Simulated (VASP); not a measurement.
# Se: relaxation of the cell

Se, P3_121 (no. 152), 3 atoms in the cell. LAK; PAW potentials Se (PBE set).

What the run is for: cell; Relaxation passes: 3.

## Input

INCAR.step1:
```
  METAGGA = LAK
  ISMEAR = 0
  SIGMA = 0.03
  LWAVE = F
  LCHARG = F
  NSW = 80
  PREC = Accurate
  LASPH = T
  LREAL = F
  ALGO = Normal
  EDIFF = 1E-7
  NELM = 120
  GGA_COMPAT = F
  IBRION = 2
  ISIF = 3
  EDIFFG = -0.002
  NELMIN = 4
  ENCUT = 650
  EFERMI = MIDGAP
  LMIXTAU = T
  KPAR = 4
  POTIM = 0.5
```

INCAR.step4, as INCAR.step1 but for:
```
- NSW = 80
- IBRION = 2
- ISIF = 3
- EDIFFG = -0.002
- NELMIN = 4
- POTIM = 0.5
+ ISIF = 2
```

KPOINTS:
```
Automatic mesh
0
Gamma
  7 7 6
  0 0 0
```

POSCAR.step1:
```
Se
1.0
    4.3662000000      0.0000000000      0.0000000000
   -2.1831000000      3.7812401180      0.0000000000
    0.0000000000      0.0000000000      4.9536000000
Se
3
Direct
    0.7746000000      0.7746000000      0.0000000000
    0.0000000000      0.2254000000      0.6666666667
    0.2254000000      0.0000000000      0.3333333333
```

Commands (each step's output is kept before the next begins):
```
cat potpaw_PBE.64/Se/POTCAR > POTCAR
cp INCAR.step1 INCAR
cp POSCAR.step1 POSCAR
mpirun -np 4 vasp_std > vasp.out
cp CONTCAR POSCAR
mpirun -np 4 vasp_std > vasp.out
cp CONTCAR POSCAR
mpirun -np 4 vasp_std > vasp.out
cp CONTCAR POSCAR
cp INCAR.step4 INCAR
mpirun -np 4 vasp_std > vasp.out
```

## Result

- Volume (A^3): 94.107
- Pressure left (GPa): 0.00
- Ionic steps: 24
- SCF steps in all: 304

Ionic steps (each pass sets up its plane waves anew for its first cell):

| Pass | Step | Energy (eV) | Largest force (eV/A) | Volume (A^3/atom) | Pressure (GPa) | SCF steps |
|---|---|---|---|---|---|---|
| 1 | 1 | 45.04878 | 0.0437 | 27.2607 | 3.26 | 24 |
| 1 | 2 | 45.02369 | 0.6844 | 29.5045 | -1.55 | 14 |
| 1 | 3 | 45.00878 | 0.4248 | 28.6160 | 0.11 | 13 |
| 1 | 4 | 44.98638 | 0.2782 | 29.1343 | 0.12 | 14 |
| 1 | 5 | 44.96567 | 0.0455 | 30.1542 | 0.31 | 15 |
| 1 | 6 | 44.96523 | 0.1079 | 30.3405 | 0.37 | 13 |
| 1 | 7 | 44.95872 | 0.0343 | 31.0659 | -0.31 | 14 |
| 1 | 8 | 44.95833 | 0.0812 | 31.3071 | -0.52 | 13 |
| 1 | 9 | 44.95432 | 0.0103 | 31.4410 | -0.17 | 13 |
| 1 | 10 | 44.95393 | 0.0183 | 31.4909 | -0.03 | 12 |
| 1 | 15 | 44.95383 | 0.0026 | 31.4308 | -0.00 | 5 |
| 1 | 16 | 44.95383 | 0.0024 | 31.4236 | -0.00 | 4 |
| 1 | 17 | 44.95382 | 0.0004 | 31.4018 | -0.00 | 9 |
| 1 | 18 | 44.95382 | 0.0028 | 31.3583 | -0.00 | 9 |
| 1 | 19 | 44.95381 | 0.0018 | 31.3726 | -0.00 | 9 |
| 2 | 20 | 44.95262 | 0.0026 | 31.3726 | -0.01 | 24 |
| 2 | 21 | 44.95262 | 0.0019 | 31.3661 | 0.01 | 7 |
| 2 | 22 | 44.95262 | 0.0011 | 31.3673 | 0.01 | 6 |
| 2 | 23 | 44.95262 | 0.0001 | 31.3690 | 0.00 | 6 |
| 3 | 24 | 44.95262 | 0.0001 | 31.3690 | 0.00 | 24 |

The volume after each pass is 31.3727, 31.3690, 31.3690 A^3/atom.

VASP 6.6.1 took 1364 s on 4 cores (Intel Xeon Platinum 8259CL @ 2.50GHz (Skylake/Cascade Lake)), a shared host.
